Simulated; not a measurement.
**GeSe: levels along high-symmetry lines**

```
Ge Se
1.0
     4.79028    0.00000    0.00000
    -2.39514    4.14851    0.00000
     0.00000    0.00000    5.86590
Ge Se
2 2
Direct
  0.33333 0.66667 0.96602
  0.66667 0.33333 0.46602
  0.33333 0.66667 0.40998
  0.66667 0.33333 0.90998
```

Atoms are numbered in the order listed.

The structure comes from a relaxation in the same program, started in the wurtzite type, and has space group P6_3mc. Whether it is a known phase or the ground state wasn't checked.

All numbers below come from an electronic-structure code, DFT, PBE, all-electron LAPW, scalar-relativistic.

Settings: a Γ-centred 11×11×6 k mesh, Fermi–Dirac smearing of 0.05 eV, basis error target 0.5 meV/atom, no spin polarisation.

Points in fractions of the reciprocal vectors of this cell: Γ (0, 0, 0), M (0.5, 0, 0), K (0.333, 0.333, 0), A (0, 0, 0.5), L (0.5, 0, 0.5), H (0.333, 0.333, 0.5). The path joins them by straight lines in the order Γ–M–K–Γ–A–L–H–A–L; legs that retrace an earlier one aren't tabulated. Energies are in eV from the top of the valence band.

Q: Metal or insulator at this level of theory?

A: An insulator or semiconductor: gap 0.91 eV, indirect from the line M (0.5, 0, 0)–K (0.333, 0.333, 0) to the line K (0.333, 0.333, 0)–Γ.

Q: Tabulate bands 43 to 49, counted from the lowest band of the run, along the path.

A: 
```
k (1/Å)  point  band 43  band 44  band 45  band 46  band 47  band 48  band 49
   0.00      Γ    -3.63    -2.12    -2.11    -2.11     0.97     0.97     2.86
   0.19           -3.17    -2.32    -2.17    -1.72     0.93     1.22     2.84
   0.38           -2.80    -2.47    -2.31    -1.10     1.12     1.88     2.96
   0.57           -3.25    -2.46    -2.22    -0.66     1.77     2.59     3.37
   0.76      M    -3.49    -2.52    -2.17    -0.53     2.28     2.90     3.63
   0.87           -3.53    -2.61    -1.94    -0.38     2.13     2.92     3.46
   0.98           -3.63    -2.79    -1.40    -0.08     1.89     2.89     3.08
   1.09           -3.79    -2.93    -0.78    -0.01     1.92     2.65     2.83
   1.19      K    -4.00    -2.98    -0.28    -0.28     2.25     2.25     2.80
   1.41           -3.48    -2.82    -1.16    -0.16     1.55     2.76     2.85
   1.63           -2.89    -2.50    -2.08    -0.81     1.05     2.23     2.83
   1.85           -3.04    -2.38    -2.19    -1.62     0.92     1.32     2.82
   2.07      Γ    -3.63    -2.12    -2.11    -2.11     0.97     0.97     2.86
   2.20           -3.59    -2.18    -2.18    -1.85     1.00     1.00     2.73
   2.34           -3.45    -2.38    -2.38    -1.29     1.12     1.12     2.41
   2.47           -2.77    -2.66    -2.66    -1.07     1.33     1.33     1.86
   2.60      A    -2.96    -2.96    -1.76    -1.76     1.64     1.64     1.64
   2.79           -2.85    -2.85    -1.57    -1.57     1.48     1.48     1.93
   2.98           -2.65    -2.65    -1.20    -1.20     1.40     1.40     2.33
   3.17           -2.51    -2.51    -0.99    -0.99     1.37     1.37     2.67
   3.36      L    -2.45    -2.45    -0.94    -0.94     1.28     1.28     3.10
   3.47           -2.33    -2.33    -0.82    -0.82     1.27     1.27     2.89
   3.58           -2.14    -2.14    -0.51    -0.51     1.23     1.23     2.50
   3.69           -2.02    -2.02    -0.16    -0.16     1.24     1.24     2.16
   3.80      H    -1.99    -1.99    -0.02    -0.02     1.28     1.28     2.02
   4.02           -2.13    -2.13    -0.36    -0.36     1.19     1.19     2.14
   4.24           -2.46    -2.46    -0.95    -0.95     1.24     1.24     2.21
   4.45           -2.80    -2.80    -1.51    -1.51     1.43     1.43     2.04
   4.67      A    -2.96    -2.96    -1.76    -1.76     1.64     1.64     1.64
```

The run behind this (4 atoms in its input) took 3.4 min of wall time on one thread (processor not recorded). The program was a development build.
